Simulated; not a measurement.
A plane-wave DFT run (scalar-relativistic PAW potentials unless the input names others): input and command.

```yaml
crystal:
  lattice:
    - [4.2276939031, 0.0, 0.0]
    - [0.0, 2.7383736932, 6.5873265216]
    - [0.0, -2.7383736932, 6.5873265216]
  atoms:
    - { symbol: Ca, position: [0.0, 0.54321043, 0.54321043] }
    - { symbol: Ca, position: [0.5, 0.1966848594, 0.1966848594] }
    - { symbol: Cl, position: [0.5, 0.6870407187, 0.6870407187] }
    - { symbol: Cl, position: [0.5, 0.4082726304, 0.4082726304] }
basis:
  ecutwfc: 420
kpoints:
  mp_grid: { grid: [8, 8, 8] }
hamiltonian:
  xc: pbe
scf:
  occupations: { method: gaussian, width: 0.01 }
  mixing: { algorithm: broyden, beta: 1.5, ndim: 1, preconditioner: none }
  max_iter: 60
output:
  forces: true
  eigenvalues: true
  stress: true
```

```bash
dft run input.yaml --threads 1 --pin off --max-ram 2560MiB --backend cpu --events-out ev --progress --plain --runs-dir out
```

What is wrong with this input?

The program refuses it, because of mixing far too strong (scf.mixing: not typed → {"algorithm": "broyden", "beta": 1.5, "ndim": 1, "preconditioner": "none"}). Without that key it is accepted.

Abridged log:
```
Error: invalid value for `scf.mixing.beta`: must be finite and in (0, 1]; got 1.5
```